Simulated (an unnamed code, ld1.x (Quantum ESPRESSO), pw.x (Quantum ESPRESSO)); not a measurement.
Pb (Z = 82): does the TM potential hold in the solid?

```
Element                 : lead
Generator               : ld1.x (Quantum ESPRESSO) 7.5
Type                    : norm-conserving Troullier–Martins (Kleinman–Bylander form)
Functional              : LDA (PW92)
Relativity              : scalar-relativistic
Frozen core             : [Xe] 4f14
Valence charge          : 14
Reference configuration : 5d10 6s2 6p2
Partial waves           : 6s (bound): rc 1.75 bohr; 6p (bound): rc 2.30 bohr; 5d (bound): rc 1.70 bohr
Local potential         : the d channel
Core correction         : a·sin(br)/r model core inside 0.95 bohr
```

Atomic tests: cutoffs needed: 55 Ry and 90 Ry (the cutoffs (Ry, on a coarse ladder) from which the occupation-weighted sum of valence levels, in a spherical-Bessel basis at the reference potential, stays within 10 and 1 mRy of its value at 400 Ry); ghost test: ghost states, extra bound levels that the all-electron valence spectrum of the same l lacks: s at -92.9 eV, p at -24.2 eV; a true bound ghost makes a file unfit for plane-wave use (spherical-Bessel basis up to 400 Ry, 20 bohr box); configuration tests: 2 of 9 tests not solved or not reliable.

Crystal test: diamond Pb in pw.x 7.5, no spin, 8³ k-points, Fermi–Dirac smearing 0.01 Ry, cutoffs 110/440 Ry. The reference is all-electron LAPW (unnamed code) with the same functional, mesh and smearing; V0 and B0 come from Birch–Murnaghan fits to the pressures at five volumes. Errors are pseudo minus all-electron; Δ is the rms difference of the E(V) curves that follow from these fits, minima aligned, over ±6 % about the mean V0. Mesh and smearing are coarse, so the numbers serve the comparison and aren't converged zero-temperature values; the lattice is a test structure that the element need not adopt.

All-electron: a0 = 6.830 Å (V0 = 39.84 Å³/atom), B0 = 33.3 GPa.

**Question.** How far does the potential miss the all-electron equation of state?

**Answer.** mean pressure error (GPa): -6.90. The pressure does not cross zero within the volumes sampled, so no fit is given. This is a poor potential for the solid. The pseudo pressure rises with volume over the whole range, a mechanical instability. Note: ghost states, extra bound levels that the all-electron valence spectrum of the same l lacks: s at -92.9 eV, p at -24.2 eV. A true bound ghost makes a file unfit for plane-wave use. Atomic configuration tests: 2 of 9 tests not solved or not reliable.

```tsv
V (Å³/atom)	P all-electron (GPa)	P pseudo (GPa)
37.853	1.92	-7.42
38.849	0.89	-7.10
39.845	-0.01	-6.78
40.841	-0.78	-6.46
41.837	-1.45	-6.15
```

**Question.** At the middle volume, how do free energy and pressure move when the wave cutoff is lowered (ecutrho kept at four times it)?

**Answer.**

| cutoff (Ry) | shift of F (meV/atom) | shift of P (GPa) |
| --- | --- | --- |
| 50 | +376.5 | -4.34 |
| 66 | +96.3 | -1.24 |
| 88 | +16.8 | -0.30 |

Input at the middle volume:

```
&control
  calculation='scf', prefix='x', pseudo_dir='./', outdir='./tmp', tstress=.true., disk_io='none'
/
&system
  ibrav=0, nat=2, ntyp=1, ecutwfc=110, ecutrho=440, nbnd=23,
  occupations='smearing', smearing='fd', degauss=0.01
/
&electrons
  conv_thr=1e-09, mixing_beta=0.4, electron_maxstep=70
/
ATOMIC_SPECIES
Pb 1.0 Pb.UPF
CELL_PARAMETERS angstrom
  0.00000000 3.41552874 3.41552874
  3.41552874 0.00000000 3.41552874
  3.41552874 3.41552874 0.00000000
ATOMIC_POSITIONS crystal
Pb 0.0000 0.0000 0.0000
Pb 0.2500 0.2500 0.2500
K_POINTS automatic
8 8 8 0 0 0
```

```bash
pw.x < Pb.scf.in > Pb.scf.out
```

Lines of the output:

```
Message from routine setup:
     using ibrav=0 with symmetry is DISCOURAGED, use correct ibrav instead
     lattice parameter (alat)  =       9.1279  a.u.
     unit-cell volume          =     537.7748 (a.u.)^3
     number of electrons       =        28.00
     number of Kohn-Sham states=           23
     kinetic-energy cutoff     =     110.0000  Ry
     charge density cutoff     =     440.0000  Ry
     scf convergence threshold =      1.0E-09
     Exchange-correlation= PW
     number of k points=    29  Fermi-Dirac smearing, width (Ry)=  0.0100
     iteration #  1     ecut=   110.00 Ry     beta= 0.40
     total energy              =    -289.14279860 Ry
     estimated scf accuracy    <      59.55989485 Ry
     iteration #  2     ecut=   110.00 Ry     beta= 0.40
     total energy              =    -310.88007975 Ry
     estimated scf accuracy    <      19.71391482 Ry
     iteration #  3     ecut=   110.00 Ry     beta= 0.40
     total energy              =    -313.77302344 Ry
     estimated scf accuracy    <       0.80491511 Ry
     iteration #  4     ecut=   110.00 Ry     beta= 0.40
     total energy              =    -313.65625847 Ry
     estimated scf accuracy    <       0.24653892 Ry
     iteration #  5     ecut=   110.00 Ry     beta= 0.40
     total energy              =    -313.68415988 Ry
     estimated scf accuracy    <       0.00142967 Ry
     iteration #  6     ecut=   110.00 Ry     beta= 0.40
     c_bands:  1 eigenvalues not converged
     c_bands:  1 eigenvalues not converged
     c_bands:  1 eigenvalues not converged
     c_bands:  1 eigenvalues not converged
     c_bands:  1 eigenvalues not converged
     c_bands:  2 eigenvalues not converged
     total energy              =    -313.68564910 Ry
     estimated scf accuracy    <       0.00074899 Ry
     iteration #  7     ecut=   110.00 Ry     beta= 0.40
     c_bands:  1 eigenvalues not converged
     c_bands:  1 eigenvalues not converged
     total energy              =    -313.68572522 Ry
     estimated scf accuracy    <       0.00001574 Ry
     iteration #  8     ecut=   110.00 Ry     beta= 0.40
     total energy              =    -313.68572844 Ry
     estimated scf accuracy    <       0.00000031 Ry
     iteration #  9     ecut=   110.00 Ry     beta= 0.40
     total energy              =    -313.68572851 Ry
     estimated scf accuracy    <       0.00000015 Ry
     iteration # 10     ecut=   110.00 Ry     beta= 0.40
     total energy              =    -313.68572855 Ry
     estimated scf accuracy    <       0.00000003 Ry
     iteration # 11     ecut=   110.00 Ry     beta= 0.40
     total energy              =    -313.68572855 Ry
     estimated scf accuracy    <          3.4E-09 Ry
     iteration # 12     ecut=   110.00 Ry     beta= 0.40
     the Fermi energy is     4.4878 ev
!    total energy              =    -313.68572855 Ry
     estimated scf accuracy    <          1.1E-10 Ry
     smearing contrib. (-TS)   =      -0.00362058 Ry
     The total energy is F=E-TS. E is the sum of the following terms:
     one-electron contribution =    -144.82200251 Ry
     hartree contribution      =      92.06573840 Ry
     xc contribution           =     -97.34593796 Ry
     ewald contribution        =    -163.57990590 Ry
     convergence has been achieved in  12 iterations
          total   stress  (Ry/bohr**3)                   (kbar)     P=      -67.79
     Message from routine punch:
     Nothing written, as per user request (disk_io='none')
```

The run at the middle volume (29 k-points, 12 iterations) took about 2 min on one core of a shared host (Neoverse-V2, 96 threads, 742 GiB, load 70).
